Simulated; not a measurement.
Level of theory: DFT PBE, scalar-relativistic, plane waves, PAW. Settings: cutoff 420 eV, Γ-centred meshes spaced at most about 0.3 Å⁻¹ (2π included), Gaussian smearing. No spin polarisation.

All energies are static (0 K, no zero-point motion).

Two relaxed structures of HfHCl₃:

1.

Space group P6_3/m (No. 176). a = 10.419 Å, b = 10.419 Å, c = 3.976 Å, α = 90.00°, β = 90.00°, γ = 120.00°
```json
{"atom": "Hf", "site": "2c", "symmetry": "-6..", "x": "0.3333", "y": "0.6667", "z": "0.2500"}
{"atom": "H", "site": "2d", "symmetry": "-6..", "x": "0.3333", "y": "0.6667", "z": "0.7500"}
{"atom": "Cl", "site": "6h", "symmetry": "m..", "x": "0.2840", "y": "0.4238", "z": "0.2500"}
```

2.

Space group Immm (No. 71). a = 3.967 Å, b = 5.044 Å, c = 15.152 Å, α = 90.00°, β = 90.00°, γ = 90.00°
| atom | site | symmetry | x | y | z |
| --- | --- | --- | --- | --- | --- |
| Hf | 2a | mmm | 0.0000 | 0.0000 | 0.0000 |
| H | 2b | mmm | 0.5000 | 0.0000 | 0.0000 |
| Cl | 4i | mm2 | 0.0000 | 0.0000 | 0.8452 |
| Cl | 2d | mmm | 0.0000 | 0.5000 | 0.0000 |

**Question.** Which is lower in energy, and by how much?

**Answer.** Cell 1 is lower, by 63 meV/atom. Cell 1 has space group P6_3/m (No. 176), 37.4 Å³/atom and a gap of 3.37 eV on its mesh; cell 2 has space group Immm (No. 71), 30.3 Å³/atom and a gap of 1.83 eV. Counting Cl or H atoms around Hf (for each partner element, those within 1.25 times its shortest distance or 1.15 times the sum of covalent radii, where it is the nearest in units of that sum or under 1.3; a plus sign parts groups by distance over the sum of covalent radii), cell 1 has Hf 3+2 and cell 2 has Hf 6. In cell 1, Hf has 2 H at 1.99 Å and 3 Cl at 2.32 Å; H has 2 Hf at 1.99 Å; around Cl lies 1 Hf at 2.32 Å. In cell 2, around Hf lie 2 H at 1.98 Å, 2 Cl at 2.35 Å and 2 Cl at 2.52 Å; H is surrounded by 2 Hf at 1.98 Å; Cl on a site of symmetry mm2 is surrounded by 1 Hf at 2.35 Å; 1 more site not described. Both come from invented guesses. The lowest form computed isn't among them: it has space group Pc (No. 7), 35.6 Å³/atom and lies 54 meV/atom below the best shown.

No dispersion correction is applied, so the spacing and binding between layers, chains or molecules are poorly described (P6_3/m, Immm), and this can change margins and order among such cells. Spin–orbit coupling, which can matter for Hf, is left out. Kohn–Sham gaps at this level usually fall short of measured ones. With hydrogen, zero-point motion can shift such differences by 10 meV/atom or more. Cells relaxed within their symmetry can be saddle points. Some candidate types were left out of the draw beforehand, so a known form may be missing.
